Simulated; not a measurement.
Two free-standing sheets computed with a plane-wave code: SnSe2 (1T monolayer, relaxed with r2SCAN, a = 3.835 Å); ZrS2 (1T monolayer, relaxed with r2SCAN, a = 3.693 Å). Levels count from the vacuum; they are Kohn-Sham or hybrid levels of free sheets, without interface dipoles, strain from stacking or quasiparticle shifts. All cells are non-magnetic, without nuclear motion, and some may be hypothetical.

| level | SnSe2 valence top (eV) | SnSe2 conduction bottom (eV) | ZrS2 valence top (eV) | ZrS2 conduction bottom (eV) |
| --- | --- | --- | --- | --- |
| PBE | -6.04 | -5.19 | -6.49 | -5.23 |
| r2SCAN | -6.36 | -5.24 | -6.82 | -5.23 |
| HSE06 | -6.57 | -5.09 | -7.13 | -5.06 |
| HSE06+SOC | -6.51 | -5.07 | -7.08 | -5.06 |
| PBE0 | -6.91 | -4.76 | -7.48 | -4.72 |

Work out the band offsets of the pair with HSE06+SOC.
Valence offset: -6.51 − (-7.08) = 0.57 eV, with SnSe2 on top. Conduction offset: |-5.07 − (-5.06)| = 0.01 eV, with SnSe2 lower.

Which type of alignment is that, and where do carriers collect?
Type I: both edges of SnSe2 lie inside the gap of ZrS2, so electrons and holes collect in SnSe2. One offset is under 0.1 eV, so the type isn't safe. The levels disagree: PBE type II, r2SCAN type I, HSE06 type I, HSE06+SOC type I, PBE0 type I.

What is the lattice mismatch?
(3.693 − 3.835)/3.835 = -3.7 %, so a stack forms a moiré pattern or strains both layers.

Do the edges of ZrS2 straddle the water redox levels at pH 0, −4.44 and −5.67 eV?
The conduction bottom, -5.06 eV, lies 0.62 eV below H⁺/H₂, and the valence top, -7.08 eV, 1.41 eV below O₂/H₂O: no.

Only the levels marked +SOC include spin-orbit coupling.

Where an edge lies off the special points, it is a point of the mesh or the k point where a search put PBE's edge or least direct gap, reused for the other functionals, whose own edges may lie a little apart; PBE's own value is read along its path and can be a few hundredths of an eV high.

The meshes of the hybrids are coarse, so their gaps aren't converged to the digits shown.

Cost: 14 timed runs behind this (inputs of 3 atoms) took 4.4 s to 3.5 min of wall time each (median 26 s), on 2 threads of AMD EPYC 7R13 (Zen 3), plus one NVIDIA H100 GPU for 10 of the runs. Among them: PBE band structure (2 runs), 4.4 to 11 s each on 2 threads; PBE relaxation (2 runs), 6.7 to 36 s each on one NVIDIA H100 GPU, with 2 threads; r2SCAN relaxation (2 runs), 8 to 46 s each on one NVIDIA H100 GPU, with 2 threads; PBE0 single point (2 runs), 25 s to 1.8 min each on one NVIDIA H100 GPU, with 2 threads. This isn't a like-for-like benchmark. The hosts were shared with other jobs. The program was a development build.
